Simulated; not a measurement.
# Which starts lead to the lowest La₅N cell?

Theory: DFT PBE, scalar-relativistic, plane waves, PAW. The screen uses 420 eV, coarse Γ-centred meshes (up to 0.6 Å⁻¹ on the start cell), Gaussian smearing of 0.2 eV, tolerances of 0.08 eV/Å and 0.8 GPa and 16 steps at most, with the symmetry of each start kept. No spin polarisation. Energies are free energies per atom, good to about 0.1 eV/atom between metallic cells, end volumes are rough, and groups of ends are read at 0.1 Å.

The candidates are structure types from databases with the species swapped, cells proposed by chemical analogy and random cells on Wyckoff sites, with guessed sizes.

```csv
#,made from,sites,V start (Å³/atom)
1,Ca5Mg cell (P-6m2),"La 2i, 2g, 1f; N 1a",36.7
2,proposed by analogy (I4/m),"La 8h, 2b; N 2a",26.2
3,random sites (P6/mmm),"La 3g, 2e; N 1b",31.7
4,ZrCu5 cell (F-43m),"La 4c, 16e; N 4a",27.6
5,Hf5Pb cell (P4/mmm),"La 2h, 2g, 1b; N 1c",29.2
6,proposed by analogy (P-3m1),"La 1a, 2d, 2c, 2d, 1b, 2d; N 2d",26.2
7,Mg5Pd cell (P-62m),"La 3g, 2c; N 1a",31.8
8,random sites (P6/mmm),"La 2e, 3f; N 1b",31.9
9,random sites (P4/mmm),"La 2f, 2h, 1b; N 1c",33.5
10,La5Mg cell (P-62m),"La 2d, 3f; N 1b",33.4
11,proposed by analogy (R-3m),"La 6c, 3b, 6c; N 3a",26.2
12,random sites (F-43m),"La 16e, 4d; N 4b",28.9
13,SrAg5 cell (P6/mmm),"La 2c, 3g; N 1a",26.8
14,proposed by analogy (P-3m1),"La 2d, 2d, 1b; N 1a",26.2
15,random sites (F-43m),"La 16e, 4b; N 4a",29.5
16,random sites (P6/mmm),"La 4h, 1a; N 1b",27.1
17,proposed by analogy (I4/mmm),"La 4e, 2a, 4e; N 2b",26.2
```

Problem. Which candidates end lowest after the short relaxation, and how do the others rank?

Solution. The lowest end has space group I4/mmm (No. 139) and 30.8 Å³/atom; only candidate 17 reaches it. The lowest start before relaxing, candidate 17, is that one. 4 other ends lie within 0.1 eV/atom of it, so the top isn't resolved yet.

```
 #  E start (eV/atom)  E end (eV/atom)  end group  V end (Å³/atom)  finished  same end as
17               0.13             0.00     I4/mmm             30.8       yes            -
 2               0.16             0.00       I4/m             31.7       yes            -
 6               0.16             0.01      P-3m1             31.3       yes            -
11               0.17             0.02       R-3m             31.7       yes            -
14               0.15             0.03      P-3m1             31.6       yes            -
 1               1.05             0.19      P-6m2             31.1       yes            -
 9               0.83             0.22     P4/mmm             34.5       yes            -
 5               1.22             0.35     P4/mmm             29.5       yes            -
10               1.00             0.44      P-62m             31.2       yes            -
 7               0.97             0.44      P-62m             31.3       yes           10
15               1.21             0.64      F-43m             41.4       yes            -
12               1.95             0.81      F-43m             41.0       yes            -
 3               1.28             0.82     P6/mmm             52.3       yes            -
 8               2.00             0.87     P6/mmm             56.1       yes            -
16               1.21             1.08     P6/mmm             28.0       yes            -
 4               1.57             1.52      F-43m             31.2       yes            -
13               1.94             1.62     P6/mmm             33.6       yes            -
```

Energies count from the lowest end; groups are read at 0.1 Å. Ends are matched loosely, so a merged end can be a slightly distorted copy, and ends listed apart can be strained forms of one structure.

A magnetic state wasn't ruled out in cells without spin, among them I4/m, P-3m1, R-3m. The runs shown took about 21 CPU minutes on Intel(R) Xeon(R) Platinum 8259CL CPU @ 2.50GHz (Skylake/Cascade Lake), a shared host. Some structure types and database cells were kept out of the candidates from the start, so a known form may be missing.
